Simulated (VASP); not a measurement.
The system is Ga2PN.

```
CELL_PARAMETERS angstrom
3.56590 0.00000 0.00000
-1.78295 3.08816 0.00000
0.00000 0.00000 5.64761
ATOMIC_POSITIONS crystal
Ga 0.00000 0.00000 0.77343
Ga 0.33333 0.66667 0.26903
P 0.00000 0.00000 0.39768
N 0.66667 0.33333 0.00287
```

The cell was built by a generator and needn't be a form met in nature.

| Quantity | Value |
| --- | --- |
| Program | VASP 6.6.1 |
| Task | relaxation of cell and atoms |
| Functional | PBE |
| Potentials or basis | VASP PAW PBE potentials, release 64 (Ga_d, P, N) |
| Cutoff | 520 eV |
| k mesh | 5 × 5 × 3 |
| Occupations | gaussian, width 0.15 eV |
| Spin | no spin polarisation |

At the start: pressure 7.2 GPa; volume 15.55 Å³/atom.

Problem. Where does the relaxation end?

Solution. Over 15 steps the energy falls by 463.2 meV/atom and the volume is 15.61 Å³/atom (+0.4 %); space group P3m1 (No. 156, to 0.05 Å).

The path:
```
step  energy change (eV)  largest force (eV/Å)  pressure (GPa)  volume (Å³)
   1              0.0000                5.4249            7.21        62.19
   2             -1.1448                1.7749           -6.28        68.69
   3             -1.1598                1.6268           -7.85        69.64
   4             -1.5919                1.6001           -0.39        63.04
   5             -1.6196                1.6448            3.78        60.94
   6             -1.7702                0.9483            0.74        61.24
   7             -1.7702                0.9309            0.82        61.24
   8             -1.8356                0.3525            0.25        62.02
   9             -1.8472                0.1485           -0.06        62.40
  10             -1.8482                0.1589           -0.40        62.50
  11             -1.8510                0.1169            1.28        62.14
  12             -1.8510                0.1373            0.23        62.19
  13             -1.8510                0.1148            0.51        62.17
  14             -1.8510                0.1181            0.65        62.15
  15             -1.8528                0.0794           -0.12        62.46
```

Final structure:
```
Ga P N
1.0
     3.44490    0.00000    0.00000
    -1.72245    2.98337    0.00000
     0.00000    0.00000    6.07695
Ga P N
2 1 1
Direct
  0.00000 0.00000 0.83391
  0.33333 0.66667 0.24954
  0.00000 0.00000 0.43202
  0.66667 0.33333 0.92753
```

Caveat: the k mesh is coarse (spacing up to 0.41 Å⁻¹), so the values aren't converged.

Cost: the PBE cell relaxation behind this (4 atoms in its input) took 33 s of wall time on 2 MPI ranks of Intel Xeon Platinum 8375C (Ice Lake). Launch command: `mpirun -np 2 vasp_std > vasp.out`. The host was shared with other jobs, which can slow a run.
